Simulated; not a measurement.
ZnSnN2, ordered on the zincblende lattice (Pmn2_1) with 8 atoms a cell, relaxed with r2SCAN. It is orthorhombic, Pmn2_1 (No. 31); conventional cell a = 3.395 Å, b = 6.785 Å, c = 4.720 Å, 13.59 Å³ an atom. Zn is surrounded by 4 N at 2.01–2.20 Å; N is surrounded by 1 Sn at 2.01 Å and 3 Zn at 2.01–2.02 Å; Sn is surrounded by 4 N at 2.01–2.12 Å; N is surrounded by 3 Sn at 2.10–2.12 Å and 1 Zn at 2.20 Å.

```cif
data_structure
_symmetry_space_group_name_H-M 'P 1'
_symmetry_Int_Tables_number 1
_cell_length_a 3.3954
_cell_length_b 6.7850
_cell_length_c 4.7199
_cell_angle_alpha 90.000
_cell_angle_beta 90.000
_cell_angle_gamma 90.000
_cell_volume 108.73
loop_
_atom_site_label
_atom_site_type_symbol
_atom_site_fract_x
_atom_site_fract_y
_atom_site_fract_z
_atom_site_occupancy
Zn1 Zn 0.00000 0.61042 0.98758 1
N1 N 0.50000 0.61887 0.75779 1
Zn2 Zn 0.50000 0.38958 0.48758 1
N2 N 0.00000 0.38113 0.25779 1
Sn1 Sn 0.00000 0.14257 0.00702 1
N3 N 0.50000 0.12119 0.74761 1
Sn2 Sn 0.50000 0.85743 0.50702 1
N4 N 0.00000 0.87881 0.24761 1
```

The questions ask for values computed with an electronic-structure code on this geometry. Simulation only: non-magnetic, and no claim that this is the phase found in nature.

(1) Is there a gap with PBE, and of what kind?

(2) What does PBE+SOC give for the gap (8×4×6 mesh)?

(3) What does r2SCAN give for the gap (8×4×6 mesh)?

(4) Estimate the gap with HSE06 on 4×2×4.

(5) What do these levels agree on?

## Answers

(1) With PBE the bands overlap by 0.06 eV (counted from 1, band 36 peaks at Y and band 37 bottoms out at Γ–Z (0.10 of the way from Γ)): no gap.

(2) With PBE+SOC the bands overlap by 0.06 eV (counted from 1, band 72 peaks at Y and band 73 bottoms out at Γ–Z (0.10 of the way from Γ)): no gap.

(3) With r2SCAN the bands overlap by 0.07 eV (counted from 1, band 36 peaks at Y and band 37 bottoms out at Γ–Z (0.10 of the way from Γ)): no gap.

(4) HSE06 gives an indirect gap of 0.29 eV, from Y to Γ; the least direct gap is 0.35 eV at Γ.

(5) The levels disagree on the kind of gap: indirect with HSE06; no gap with PBE, PBE+SOC, r2SCAN.

Only the levels marked +SOC include spin-orbit coupling.

Where an edge lies off the special points, it is a point of the mesh or the k point where a search put PBE's edge or least direct gap, reused for the other functionals, whose own edges may lie a little apart; PBE's own value is read along its path and can be a few hundredths of an eV high.

Gaps or overlaps of about a tenth of an eV are at the limit of these meshes: between the points read a gap can be smaller or closed.

The meshes of the hybrids are coarse, so their gaps aren't converged to the digits shown.

Run times: 6 timed runs behind this (inputs of 8 atoms) took 18 s to 1.9 min of wall time each (median 42 s), on 2 threads of AMD EPYC 7R13 (Zen 3), plus one NVIDIA H100 GPU for 2 of the runs. Among them: PBE band structure, 18 s on 2 threads; r2SCAN single point, 26 s on 2 threads; HSE06 single point, 58 s on one NVIDIA H100 GPU, with 2 threads; r2SCAN relaxation, 77 s on 2 threads; PBE relaxation, 1.9 min on 2 threads. Launch command of the longest: `dft run input.yaml --threads 2 --pin off --max-ram 20275MiB --backend cpu --events-out ev --progress --plain --runs-dir out`. This isn't a like-for-like benchmark. The hosts were shared, and the program was a development build.
